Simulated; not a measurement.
LiLaO2, ordered on the rocksalt lattice (R-3m) with 4 atoms a cell was relaxed with 5 functionals in a plane-wave code, cell and atoms free, the symmetry of the start kept (meshes: PBE 8×8×8, r2SCAN 8×8×8, PBEsol 8×8×8, LDA 8×8×8, HSE06 6×6×6). Values at 0 K without nuclear motion; spin polarisation is off, and the phase may be a hypothetical one.

The PBEsol result:
```
CELL_PARAMETERS angstrom
1.80468 1.04194 4.98284
-1.80468 1.04194 4.98284
0.00000 -2.08387 4.98284
ATOMIC_POSITIONS crystal
Li 0.00000 0.00000 0.00000
La 0.50000 0.50000 0.50000
O 0.24745 0.24745 0.24745
O 0.75255 0.75255 0.75255
```

The symmetry is R-3m (No. 166, trigonal); conventional cell a = 3.609 Å, c = 14.949 Å, 14.05 Å³ an atom. Li has 6 O at 2.45 Å; La has 6 O at 2.41 Å; O has 3 La at 2.41 Å and 3 Li at 2.45 Å.

Q: How does the cell change with r2SCAN?

A: a = 3.631 Å, c = 15.116 Å; the volume differs by +2.3 % from PBEsol's. Around Li lie 6 O at 2.46 Å; around La lie 6 O at 2.43 Å; around O lie 3 La at 2.43 Å and 3 Li at 2.46 Å.

Q: What lattice does HSE06 give?

A: a = 3.619 Å, c = 15.187 Å; the volume differs by +2.1 % from PBEsol's. Around Li lie 6 O at 2.47 Å; around La lie 6 O at 2.42 Å; around O lie 3 La at 2.42 Å and 3 Li at 2.47 Å.

Q: Held at the r2SCAN cell, what mean stress do LDA and PBE find, and does its sign point to their own minimum?

A: Yes. LDA -5.59 GPa, and its relaxed volume is -6.4 % from r2SCAN's; PBE +1.12 GPa, and its relaxed volume is +1.9 % from r2SCAN's. Compression counts positive, so a positive stress asks for a larger cell.

Wall-clock times with 4 atoms in the input: LDA single point, 3.5 s; PBE band structure, 3.9 s; PBEsol relaxation, 20 s; r2SCAN relaxation, 21 s; LDA relaxation, 22 s; PBE relaxation, 26 s; HSE06 relaxation, 5.3 min. They ran on 2 threads of Arm Neoverse V1. Launch command: `dft run input.yaml --threads 2 --pin off --max-ram 2211MiB --backend cpu --events-out ev --progress --plain --runs-dir out`. This isn't a like-for-like benchmark. The hosts were shared with other jobs. The program was a development build.
